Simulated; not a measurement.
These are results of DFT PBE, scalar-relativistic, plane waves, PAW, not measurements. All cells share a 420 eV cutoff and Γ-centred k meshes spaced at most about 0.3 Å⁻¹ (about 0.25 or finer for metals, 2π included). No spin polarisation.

Formation energies are uncorrected and refer to the elements' standard structures at the same level (N₂ as a molecule).

These are static total energies at zero pressure. Larger cells and other orderings weren't all tried, so the list isn't exhaustive. These runs have no spin–orbit coupling, which can matter for W.

A search for TiW₃N₄ gave 4 distinct relaxed structures. Coordination counts N atoms around Ti and W (those within 1.25 times the shortest such distance or 1.15 times the sum of covalent radii). Cells relaxed within their symmetry can be saddle points.

Q: Which structure of TiW₃N₄ came out lowest?

A: The one with Ti and W ordered on tungsten carbide sites, space group P-6m2 (No. 187), reached from: Ti and W ordered on tungsten carbide sites. It has a = 5.750 Å, c = 2.833 Å, 10.1 Å³/atom, no gap on the mesh. Ti is surrounded by 6 N at 2.18 Å, 2 Ti at 2.83 Å and 6 W at 2.87 Å; around W lie 6 N at 2.18–2.19 Å, 6 W at 2.83–2.89 Å and 2 Ti at 2.87 Å; around N on a site of symmetry mm2 lie 4 W at 2.18 Å and 2 Ti at 2.18 Å; N on a site of symmetry -6m2 has 6 W at 2.19 Å. Its energy over the elements is −0.57 eV/atom. Whether it is stable depends on the other phases of the system, which aren't compared here. An observed structure of this formula, if there is one, may be missing.

```
CELL_PARAMETERS angstrom
5.74959 0.00000 0.00000
-2.87479 4.97929 0.00000
0.00000 0.00000 2.83270
ATOMIC_POSITIONS crystal
Ti 0.00000 0.00000 0.50000
W 0.99813 0.49907 0.50000
W 0.50093 0.00187 0.50000
W 0.50093 0.49907 0.50000
N 0.83350 0.66699 0.00000
N 0.83350 0.16650 0.00000
N 0.33333 0.66667 0.00000
N 0.33301 0.16650 0.00000
```

Q: How much higher is the P-6m2 structure with 10.2 Å³/atom and coordination Ti 6, W 6 (reached from: Ti and W ordered on tungsten carbide sites)?

A: 54 meV/atom. It has no gap on its mesh.

Q: How much higher is the P4/mmm structure with 10.1 Å³/atom and coordination Ti 6, W 6 (reached from: Ti and W ordered on rock salt sites)?

A: 0.35 eV/atom. It has no gap on its mesh.

Some types were kept out of the candidates beforehand, so the set may lack a known form.
